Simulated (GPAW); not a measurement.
A run of GPAW 26.7.0:

run.py

```python
from ase.dft.bandgap import bandgap
from ase.io import read, write
from ase.units import GPa
from gpaw import GPAW, PW

atoms = read('POSCAR')

calc = GPAW(mode=PW(450),
            xc='PBE',
            kpts={'size': (8, 8, 4), 'gamma': True},
            occupations={'name': 'fermi-dirac', 'width': 0.05},
            nbands=19,
            maxiter=120,
            txt='gpaw.txt')
atoms.calc = calc
energy = atoms.get_potential_energy()
forces = atoms.get_forces()
stress = atoms.get_stress()
calc.write('gs.gpw')
write('result.traj', atoms)
print(f'Energy: {energy:.6f} eV')
print('Forces (eV/A):')
print(forces.round(4))
print('Stress (GPa):', (stress / GPa).round(3))
print('Fermi level:', round(calc.get_fermi_level(), 4), 'eV')
print(f'Gap: {bandgap(calc)[0]:.4f} eV, direct: {bandgap(calc, direct=True)[0]:.4f} eV')
```

The input POSCAR:

```
ZrAs
1.0
    2.9485508012      0.0000000000      0.0000000000
   -1.4742754006      2.5535198982      0.0000000000
    0.0000000000      0.0000000000      5.8100822700
Zr As
1 1
Direct
    0.0000000000      0.0000000000      0.3886288900
    0.0000000000      0.0000000000      0.9860846100
```

Potentials or basis: GPAW PAW data sets (gpaw-data 1.2.1), pw.

Command:

```bash
$ OMP_NUM_THREADS=1 python run.py
```

Hardware: 1 thread of Arm Neoverse V1, on a shared host.

Q: Estimate the wall time of this run.

A: Wall time 12 s on 1 thread of Arm Neoverse V1 (shared host), peak memory 0.14 GiB. Counts: scf iterations 10, plane waves 956, bands 19, k points 30.
